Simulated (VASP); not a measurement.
# CeN (Fm-3m) in VASP: a series of runs, part 2 of 2

VASP 6.6.1.

## (4) Single point, PBEsol+U, collinear spin, twin_end start

INCAR reads:

```
PREC = Accurate
ENCUT = 520
EDIFF = 1E-7
ISMEAR = 0
SIGMA = 0.05
LREAL = F
LASPH = T
NELM = 150
ALGO = Fast
ISIF = 2
LWAVE = F
LCHARG = F
ISPIN = 2
MAGMOM = 0.67 -0.05
LORBIT = 11
LMAXMIX = 6
LDAU = T
LDAUTYPE = 1
LDAUL = 3 -1
LDAUU = 3 0
LDAUJ = 0.5 0
LDAUPRINT = 1
GGA = PS
NBANDS = 20
```

KPOINTS reads:

```
Automatic mesh
0
Gamma
  7 7 7
```

POSCAR reads:

```
CeN
1.0
    0.0000000000      2.5055025500      2.5055025500
    2.5055025500      0.0000000000      2.5055025500
    2.5055025500      2.5055025500      0.0000000000
Ce N
1 1
Direct
    0.5000000000      0.5000000000      0.5000000000
    0.0000000000      0.0000000000      0.0000000000
```

Potentials or basis: VASP PAW PBE potentials, release 64 (Ce, N).

On the command line:

```
> cat potpaw_PBE.64/Ce/POTCAR potpaw_PBE.64/N/POTCAR > POTCAR
> mpirun -np 1 vasp_std > vasp.out
```

OUTCAR:

```text
PREC = Accurate
   ENCUT = 520
   EDIFF = 1E-7
   ISMEAR = 0
   LREAL = F
   LASPH = T
   NELM = 150
   ISIF = 2
   ISPIN = 2
   LORBIT = 11
   GGA = PS

 ion  position               nearest neighbor table
   1  0.500  0.500  0.500-
   2  0.000  0.000  0.000-

  LATTYP: Found a face centered cubic cell.
 ALAT       =     5.0110051000

  Lattice vectors:

 A1 = (   0.0000000000,   2.5055025500,   2.5055025500)
 A2 = (   2.5055025500,   0.0000000000,   2.5055025500)
 A3 = (   2.5055025500,   2.5055025500,   0.0000000000)

Analysis of symmetry for initial positions (statically):
=====================================================================
 Subroutine PRICEL returns:
 Original cell was already a primitive cell.

 Routine SETGRP: Setting up the symmetry group for a
 face centered cubic supercell.

 Subroutine GETGRP returns: Found 48 space group operations
 (whereof 48 operations were pure point group operations)
 out of a pool of 48 trial point group operations.
[... 700 lines left out ...]
      6       6.9213      1.00000
[... 449 lines left out ...]
     19      16.0836      0.00000
     20      17.8357      0.00000

------------------------ aborting loop because EDIFF is reached ----------------------------------------

  FORCE on cell =-STRESS in cart. coord.  units (eV):
  Direction    XX          YY          ZZ          XY          YZ          ZX
  --------------------------------------------------------------------------------------
  -------------------------------------------------------------------------------------
  Total       -0.3262110     -0.3262110     -0.3262110     -0.0000000      0.0000000     -0.0000000
  in kB      -16.6147823    -16.6147823    -16.6147823     -0.0000000      0.0000000     -0.0000000
  external PRESSURE =     -16.6147823 kB  Pullay stress =       0.0000000 kB

 VOLUME and BASIS-vectors are now :
 -----------------------------------------------------------------------------
  energy-cutoff  :      520.00
  volume of cell :       31.46
      direct lattice vectors                 reciprocal lattice vectors
     0.000000000  2.505502550  2.505502550    -0.199560763  0.199560763  0.199560763
     2.505502550  0.000000000  2.505502550     0.199560763 -0.199560763  0.199560763
     2.505502550  2.505502550  0.000000000     0.199560763  0.199560763 -0.199560763

 POSITION                                       TOTAL-FORCE (eV/Angst)
 -----------------------------------------------------------------------------------
      2.50550      2.50550      2.50550         0.000000      0.000000      0.000000
      0.00000      0.00000      0.00000        -0.000000     -0.000000     -0.000000
 -----------------------------------------------------------------------------------
    total drift:                                0.000000      0.000000      0.000000

  FREE ENERGIE OF THE ION-ELECTRON SYSTEM (eV)
  ---------------------------------------------------
  free  energy   TOTEN  =       -17.3228120425 eV

  energy  without entropy=      -17.3188390372  energy(sigma->0) =      -17.32082554

 total charge

# of ion       s       p       d       f       tot
--------------------------------------------------
    1        2.017   5.750   1.084   0.801   9.652
    2        1.261   2.359   0.000   0.000   3.620
--------------------------------------------------
tot          3.278   8.109   1.084   0.801  13.272

 magnetization (x)

# of ion       s       p       d       f       tot
--------------------------------------------------
    1        0.000  -0.000   0.000   0.001   0.001
    2       -0.000  -0.000   0.000   0.000  -0.000
--------------------------------------------------
tot          0.000  -0.000   0.000   0.001   0.001
```

OSZICAR:

```text
N       E                     dE             d eps       ncg     rms          rms(c)
DAV:   1     0.115745936574E+03    0.11575E+03   -0.67297E+03  1768   0.104E+03
DAV:   2    -0.722369680890E+01   -0.12297E+03   -0.97699E+02  1716   0.198E+02
DAV:   3    -0.204953749618E+02   -0.13272E+02   -0.12865E+02  1820   0.758E+01
DAV:   4    -0.211877062130E+02   -0.69233E+00   -0.69022E+00  2624   0.131E+01
[... 12 lines left out ...]
RMM: 105    -0.173228119379E+02   -0.15324E-06   -0.15599E-06  2330   0.737E-03    0.101E-02
RMM: 106    -0.173228119527E+02   -0.14833E-07   -0.13286E-06  2292   0.668E-03    0.643E-03
RMM: 107    -0.173228120890E+02   -0.13629E-06   -0.64795E-07  1945   0.459E-03    0.460E-03
RMM: 108    -0.173228119470E+02    0.14195E-06   -0.49941E-07  1733   0.399E-03    0.117E-03
RMM: 109    -0.173228120425E+02   -0.95443E-07   -0.27804E-07  1198   0.242E-03
   1 F= -.17322812E+02 E0= -.17320826E+02  d E =-.397301E-02  mag=     0.0004
```

stdout:

```text
POSCAR found type information on POSCAR CeN
 POSCAR found :  2 types and       2 ions
 scaLAPACK will be used
 -----------------------------------------------------------------------------
|                                                                             |
|                                                                             |
|     You enforced a specific xc type in the INCAR file but a different       |
|     I HOPE YOU KNOW WHAT YOU ARE DOING!                                     |
|                                                                             |
 -----------------------------------------------------------------------------

 LDA part: xc-table for (Slater+PW92), standard interpolation
 POSCAR, INCAR and KPOINTS ok, starting setup
 FFT: planning ... GRIDC
 FFT: planning ... GRID_SOFT
 FFT: planning ... GRID
 WAVECAR not read
 entering main loop
WARNING in EDDRMM: call to ZHEGV failed, returncode =   8  4      9
 num prob RMM:  70    -0.173341334561E+02   -0.94212E-04   -0.24257E-06  2128   0.647E-03    0.820E-01
WARNING in EDDRMM: call to ZHEGV failed, returncode =   8  4     20
 num prob WARNING in EDDRMM: call to ZHEGV failed, returncode =   6  3     18
```

Run time: 4.5 min. Hardware: 1 thread of Intel Xeon Platinum 8488C (Sapphire Rapids), shared host; peak memory 0.2 GiB.

What came out:

| Property | Result |
| --- | --- |
| Free energy | -17.3228 eV |
| Pressure | -1.7 GPa |
| Band gap on the k mesh | none (metal or under the smearing width) |
| Net moment | 0.00 μB per cell |
| Valence electrons inside the program's atomic spheres | Ce 9.65; N 3.62 |

Eigenvalues of the final occupation matrices:
```csv
site,spin,trace,eigenvalues
site 1 f,1,0.40,0.03 0.03 0.03 0.07 0.07 0.07 0.12
site 1 f,2,0.40,0.03 0.03 0.03 0.07 0.07 0.07 0.12
```

Caveat: the magnetic or orbital state may not be the lowest; the PAW data sets were made with another functional, which shifts forces and pressure a little; spin-orbit coupling is left out, which moves the levels of the heavy elements. The state reached can hang on the start; a lower one may exist.

## (5) Single point, PBEsol+U, collinear spin, twin_end start

INCAR reads:

```
SYSTEM = CeN
PREC     = Accurate       ! precision mode
ENCUT    = 520            ! plane-wave cutoff, eV
EDIFF    = 1E-7           ! SCF threshold, eV
ISMEAR   = 0              ! smearing method
SIGMA    = 0.05           ! smearing width, eV
LREAL    = .False.        ! projectors in reciprocal space
LASPH    = .True.         ! aspherical terms in the spheres
NELM     = 150            ! most SCF steps
ALGO     = Normal         ! electronic algorithm
ISIF     = 2              ! what is computed and relaxed
LWAVE    = .False.        ! write WAVECAR
LCHARG   = .False.        ! write CHGCAR
ISPIN    = 2              ! spin polarisation
MAGMOM   = 0.67 -0.02     ! initial moments
LORBIT   = 11             ! projections on sites
LMAXMIX  = 6              ! l up to which the mixer works
LDAU     = .True.         ! DFT+U
LDAUTYPE = 1            
LDAUL    = 3 -1           ! shell
LDAUU    = 3 0            ! U, eV
LDAUJ    = 0.5 0        
LDAUPRINT= 1            
GGA      = PS             ! functional
NBANDS   = 20             ! bands
```

KPOINTS reads:

```
Automatic mesh
0
Gamma
  7 7 7
  0 0 0
```

POSCAR is that of step 4.

On the command line:

```
> cat potpaw_PBE.64/Ce/POTCAR potpaw_PBE.64/N/POTCAR > POTCAR
> mpirun -np 1 vasp_std > vasp.out
```

It took 55 s on 1 thread of Intel Xeon Platinum 8488C (Sapphire Rapids), shared host; peak memory 0.21 GiB.

Results (log left out):

| Quantity | Value |
| --- | --- |
| Free energy | -17.3666 eV |
| Pressure | 3.4 GPa |
| Band gap on the k mesh | none (metal or under the smearing width) |
| Net moment | 0.58 μB per cell |
| Site moments | Ce +0.54; N -0.02 μB |
| Valence electrons inside the program's atomic spheres | Ce 9.69; N 3.63 |

Levels at points of the mesh, in eV from the Fermi level:
Spin up:
```csv
k point,band 7,band 8,band 9,band 10,band 11,band 12
"(0.00, 0.00, 0.00)",-1.88,-1.88,-0.50,1.55,1.55,1.55
```
Spin down:
```tsv
k point	band 4	band 5	band 6	band 7	band 8	band 9	band 10	band 11	band 12	band 13
(0.00, 0.00, 0.00)	-16.22	-13.28	-1.80	-1.80	-1.80	1.52	1.72	1.72	1.72	1.95
```

Eigenvalues of the final occupation matrices:
```csv
site,spin,trace,eigenvalues
site 1 f,1,0.71,0.02 0.02 0.02 0.06 0.06 0.06 0.47
site 1 f,2,0.18,0.00 0.02 0.02 0.02 0.04 0.04 0.04
```

Caveat: the magnetic or orbital state may not be the lowest; the PAW data sets were made with another functional, which shifts forces and pressure a little; spin-orbit coupling is left out, which moves the levels of the heavy elements. The state reached can hang on the start; a lower one may exist.
